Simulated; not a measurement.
**A strain series on MgCl2 (CdI2 type): xy shear, engineering strain (angle)**

MgCl2 in the CdI2-type structure, relaxed with r2SCAN+rVV10 in a PAW code, then strained (xy shear, engineering strain (angle); angles, axes as in the cell below) with the atoms relaxed again within the symmetry that is left. Space group P-3m1 (No. 164), trigonal; a = 3.622 Å, c = 5.829 Å in the conventional setting, 22.08 Å³ an atom. Mg is surrounded by 6 Cl at 2.50 Å; Cl is surrounded by 3 Mg at 2.50 Å. Note: simulated data, non-magnetic, for a generated structure that need not be the stable one.

```xyz
3
Lattice="3.6223 0.0000 0.0000 -1.8112 3.1370 0.0000 0.0000 0.0000 5.8291" Properties=species:S:1:pos:R:3 pbc="T T T"
Mg    0.0000    0.0000    0.0000
Cl    0.0000    2.0913    1.3684
Cl    1.8112    1.0457    4.4608
```

Gaps are the least over each mesh (PBE 12×12×4, r2SCAN 12×12×4, HSE06 6×6×4 when unstrained) and the special points, which keep their unstrained names.

```csv
strain (%),"gap, PBE (eV)","gap, r2SCAN (eV)","gap, HSE06 (eV)","edges, HSE06"
-0.58,5.553,6.408,6.950,Γ
0.0,5.554,6.408,6.951,Γ
+4.0,5.539,6.392,6.935,Γ
+4.04,5.538,6.391,6.935,Γ
```

The meshes of the hybrids are coarse, so their gaps aren't converged to the digits shown.

Wall-clock times with 3 atoms in the input: PBE single point (4 runs), 2 to 7.1 s each; r2SCAN single point (4 runs), 5 to 20 s each; HSE06 single point (4 runs), 36 to 73 s each. They ran on 2 to 4 threads of Arm Neoverse V1 or Arm Neoverse V2 (where recorded). Each time covers all that its run computed. Some hosts were shared with other jobs. The program was a development build.
